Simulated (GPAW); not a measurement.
Runs of GPAW 26.7.0 on C. Symmetry: Pm-3m, No. 221, cubic system. The conventional cell has a = 2.620 Å, b = 2.620 Å, c = 2.620 Å, α = 90.00°, β = 90.00°, γ = 90.00°. C (site symmetry 4/mmm) has 8 C at 1.85 Å as nearest neighbours. The cell was built by a generator and needn't be a form met in nature.

```csv
level,potentials or basis,eigensolver,gap on the mesh (eV),pressure (GPa),relaxed volume (Å³/atom)
PBEsol,"PAW data sets generated in the run's folder for this functional, pw",-,none,0.0,5.73
BLYP,"PAW data sets generated in the run's folder for this functional, pw",davidson,none,0.1,(b)
LDA,"the program's PAW data sets (release 1.2.1) made for this functional, pw",-,none,0.0,5.59
revPBE,"the program's PAW data sets (release 1.2.1) made for this functional, pw",-,none,0.4,6.18
RPBE,"the program's PAW data sets (release 1.2.1) made for this functional, pw",-,none,0.0,(a)
```

Alike in all rows: task relaxation of cell and atoms; no spin polarisation; cell relaxed; k mesh 10 × 10 × 10; cutoff (eV) 800; smearing fermi-dirac 0.05 eV.

**Question.** Estimate the missing entries.

**Answer.** (a) 6.24; (b) 6.69.

Caveats: the real-space grid changes only in steps as the cell moves.

A gap of «none» marks a metal or a gap under the smearing width.

Runs at the PBE level aren't shown here.

Wall-clock times with 3 atoms in the input: BLYP cell relaxation, 33 s; revPBE cell relaxation, 33 s; RPBE cell relaxation, 43 s; PBEsol cell relaxation, 51 s; LDA cell relaxation, 60 s. They ran on one thread of Arm Neoverse V2. This isn't a like-for-like benchmark. The hosts were shared, so the times are rough.
